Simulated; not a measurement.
**Relaxing gallium (omega (AlB2-type))**

These are results of an electronic-structure code, DFT, RPBE, plane waves (420 eV) with PAW, scalar-relativistic, not measurements. The PAW files were generated under PBE, with cores re-solved for the functional.

k-point mesh 8×8×11, Fermi-Dirac smearing 0.1 eV, no spin polarisation. Cell and atoms relax.

Starting structure:

```xyz
3
Lattice="4.8020 0.0000 0.0000 -2.4010 4.1587 0.0000 0.0000 0.0000 2.9436" Properties=species:S:1:pos:R:3 pbc="T T T"
Ga    0.0000    0.0000    0.0000
Ga    0.0000    2.7725    1.4718
Ga    2.4010    1.3862    1.4718
```

Q: What cell does the relaxation end in?

A: P6/mmm with a = 4.765 Å, c = 3.060 Å (c/a = 0.642); 20.06 Å³ per atom against 19.59 at the start (2.3 %).

Q: How much energy does the relaxation gain?

A: 2.8 meV per atom.

Cost: the RPBE relaxation behind this (3 atoms in its input) took 11 s of wall time on 2 threads of Intel Xeon Platinum 8375C (Ice Lake). The host was shared, so the time is rough. The program was a development build.
